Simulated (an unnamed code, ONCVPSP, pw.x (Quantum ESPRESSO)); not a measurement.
# From atom to crystal: ONCV potential for C (Z = 6)

| Item | Value |
| --- | --- |
| Element | carbon (C) |
| Generator | ONCVPSP 4.0.1.1 (patched build) |
| Type | optimised norm-conserving Vanderbilt (ONCV) |
| Functional | PBEsol |
| Relativity | scalar-relativistic |
| Frozen core | [He] |
| Valence charge | 4 |
| Reference configuration | 2s2 2p2 |
| Partial waves | 2s: rc 0.90 bohr, ncon 3, nbas 7, qcut 9.1 1/bohr, 2 projectors, debl 2 Ha; 2p: rc 2.60 bohr, ncon 5, nbas 9, qcut 5 1/bohr, 2 projectors, debl 0.5 Ha; d scattering state at 0.07 Ha: rc 2.45 bohr, ncon 4, nbas 7, qcut 4.1 1/bohr, 2 projectors, debl 2.1 Ha |
| Local potential | polynomial inside 0.80 bohr (lpopt 2, dvloc0 2 Ha) |
| Core correction | Teter function, fcfact 2, rcfact 1.75 |

Atomic tests: cutoffs needed: 21 Ha and 27 Ha (the cutoffs (Ha) at which the residual kinetic energy of the hardest occupied pseudo-wave falls to 1 and 0.1 mHa per electron); ghost test: no bound ghost flagged; GHOST(+) flagged for d at 98.3 eV; largest excitation error: +1192 meV (all-electron minus pseudo) for 2s1 2p0, out of 4 test configurations.

Crystal test: bcc C in pw.x 7.5, no spin, 18³ k-points, Fermi–Dirac smearing 0.01 Ry, cutoffs 65/260 Ry. The reference is all-electron LAPW (unnamed code) with the same functional, mesh and smearing; V0 and B0 come from Birch–Murnaghan fits to the pressures at five volumes. Errors are pseudo minus all-electron; Δ is the rms difference of the E(V) curves that follow from these fits, minima aligned, over ±6 % about the mean V0. Mesh and smearing are coarse, so the numbers serve the comparison and aren't converged zero-temperature values; the lattice is a test structure that the element need not adopt.

```json
{"V (Å³/atom)": "5.998", "P all-electron (GPa)": "17.37", "P pseudo (GPa)": "5.71"}
{"V (Å³/atom)": "6.156", "P all-electron (GPa)": "10.47", "P pseudo (GPa)": "0.13"}
{"V (Å³/atom)": "6.314", "P all-electron (GPa)": "4.37", "P pseudo (GPa)": "-4.84"}
{"V (Å³/atom)": "6.472", "P all-electron (GPa)": "-1.02", "P pseudo (GPa)": "-9.23"}
{"V (Å³/atom)": "6.630", "P all-electron (GPa)": "-5.76", "P pseudo (GPa)": "-13.12"}
```

All-electron: a0 = 2.344 Å (V0 = 6.44 Å³/atom), B0 = 211.3 GPa.

Pseudopotential: mean pressure error (GPa): -9.36; a0 (Å): 2.310; a0 error (%): -1.48; B0 error (%): -3.1; Δ (meV/atom): 12.9. The largest radius (2.60 bohr) exceeds half the bond length (1.91 bohr), so the spheres overlap, which is one possible source of error among others. This is a poor potential for the solid.

At the middle volume, how do free energy and pressure move when the wave cutoff is lowered (ecutrho kept at four times it)?

```tsv
cutoff (Ry)	shift of F (meV/atom)	shift of P (GPa)
29	+336.3	-23.87
39	+73.8	-8.21
52	+6.1	-1.04
```

The run at the middle volume (195 k-points, 6 iterations) took about 5.2 s on one core of a shared host (AMD EPYC 7B13, 96 threads, 756 GiB, load 38).
